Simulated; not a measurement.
Input file of a DFT run on K2Te with the program:

```yaml
crystal:
  lattice:
    - [0.0, 4.0464035996, 4.0464035996]
    - [4.0464035996, 0.0, 4.0464035996]
    - [4.0464035996, 4.0464035996, 0.0]
  atoms:
    - { symbol: K, position: [0.25, 0.25, 0.25] }
    - { symbol: K, position: [0.75, 0.75, 0.75] }
    - { symbol: Te, position: [-0.0148279821, 0.0148279821, 0.0148279821] }
basis:
  ecutwfc: 420
  ecutrho_ratio: 4
kpoints:
  mp_grid: { grid: [8, 8, 8] }
hamiltonian:
  xc: pbesol
scf:
  occupations: { method: gaussian, width: 0.05 }
output:
  forces: true
  stress: true
  eigenvalues: true
```

The start was a prototype's sites filled with these elements; the Crystallography Open Database holds the compound in this structure.

Q: Predict the main results.

A: Pressure 0.1 GPa, gap on the mesh 2.16 eV, largest force component 0.235 eV/Å (PBEsol, scalar-relativistic).

What the program printed, in part:

```
Pseudopotentials: kind: paw
Pseudopotential: K, paw, valence charge 9, recommended cutoff 420 eV (normal), K.paw
Pseudopotential: Te, paw, valence charge 16, recommended cutoff 420 eV (normal), Te.paw
Crystal: 3 atoms, lattice volume = 132.507 Å³
Basis set: ecut = 420 eV, 2637 PW (Γ), exchange–correlation on 80×80×80 points (8 copies of the dense FFT grid, shifted against one another)
Bands: 21, of which v1, the nominal top of the filled ones, is band 17 counted from 1 (16 counted from 0)
Symmetry: 8 space group operations
Space group: I4mm (ITA 107), of the structure as read, at distance tolerance 5.1e-5 Å
k-points: 59 of 512 (time reversal used)
Initial density: superposition of atomic densities (neutral atoms: chi_scale 0, normalization atom), corrected by the library's trained network
Initial wavefunctions: pseudopotential atomic-orbital guess
Functional: x = pbesol(κ = 0.804, μ = 0.12346), c = pbesol(β = 0.046)
```

SCF trace (energy estimate counted from the last row):
```tsv
iteration	ΔE (eV)	density residual (eV)
1	-1.6e-03	3.34e-3
2	3.6e-04	3.58e-4
3	5.9e-05	4.11e-5
4	5.0e-06	1.13e-5
5	1.0e-06	3.79e-7
6	0.000	2.88e-8
```

```
SCF 1 converged in 6 iterations: F = -9936.562308 eV  dr2 = 2.88e-8
SCF converged after 6 iterations
Free energy (F): -9936.562308 eV
E sigma→0 (E₀):  -9936.562308 eV
Fermi energy:    3.691887 eV
--- Forces (eV/Å), atoms counted from 1 ---
  atom   1  K      0.11745043     0.00000000     0.00000000
  atom   2  K      0.11745043     0.00000000     0.00000000
  atom   3  Te    -0.23484834     0.00000000     0.00000000
--- Stress (GPa, compression-positive) ---
        0.011896       0.000000       0.000000
        0.000000       0.073026       0.000000
        0.000000       0.000000       0.073026
  P = ⅓ Tr σ = 0.0526 GPa (0.526 kbar)
```

Total energies depend on the potentials used, so only differences within one code and one set of settings carry meaning.

Semilocal functionals underestimate band gaps, commonly by a third or more. No spin–orbit coupling, a notable omission for heavy elements.

Of two timed runs behind this (PBEsol single point; inputs of 3 atoms), the shorter took 6.2 s of wall time and the longer 11 s, on 4 threads (processor not recorded). The program was a development build.
